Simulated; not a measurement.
**ZrO2 (Fm-3m): G0W0 and the choice of datasets**

```
CELL_PARAMETERS angstrom
0.00000 2.53568 2.53568
2.53568 0.00000 2.53568
2.53568 2.53568 0.00000
ATOMIC_POSITIONS crystal
Zr 0.00000 0.00000 0.00000
O 0.25000 0.25000 0.25000
O 0.75000 0.75000 0.75000
```

Held fixed:

```
orbitals            : PBE
k mesh              : 6×6×6
empty bands         : 316
response cutoff     : 180 eV
frequencies         : plasmon pole, fitted at the program's default frequency
q → 0 term          : analytic weight of Carrier, Rohra and Görling
points solved       : Γ, L, X
band sums           : cut at the band count
spin-orbit coupling : off
```

The gap is read from X to Γ, linearised, between the Kohn-Sham band edges among the points solved. The direct gap is read between the top filled and lowest empty Kohn-Sham band at Γ. ε∞ is the electronic dielectric constant on this mesh.

```json
{"datasets, wave cutoff": "hard PAW, 700 eV", "KS gap (eV)": "3.39", "G0W0 gap (eV)": "4.79", "direct at Γ (eV)": "5.42", "ε∞": "5.5"}
{"datasets, wave cutoff": "hand-made PAW, 930 eV", "KS gap (eV)": "3.39", "G0W0 gap (eV)": "4.80", "direct at Γ (eV)": "5.43", "ε∞": "5.5"}
{"datasets, wave cutoff": "soft PAW (1st gen.), 420 eV", "KS gap (eV)": "3.39", "G0W0 gap (eV)": "?", "direct at Γ (eV)": "?", "ε∞": "?"}
{"datasets, wave cutoff": "norm-conserving, 1240 eV", "KS gap (eV)": "3.39", "G0W0 gap (eV)": "4.58", "direct at Γ (eV)": "5.22", "ε∞": "5.5"}
```

Question: Fill in the row for soft PAW (1st gen.), 420 eV.

Answer: G0W0 gap 4.76 eV, direct at Γ 5.40 eV, ε∞ 5.5.

Soft PAW datasets can miss an all-electron G0W0 gap by more than 5 %. With norm-conserving pseudopotentials the core–valence exchange is only approximate, which can shift gaps by tenths of an eV and RPA lattice constants by most of a per cent. Band sums or response are cut, so the gap isn't at its basis limit. The gap is read among the points solved; the crystal's band edges can lie elsewhere.
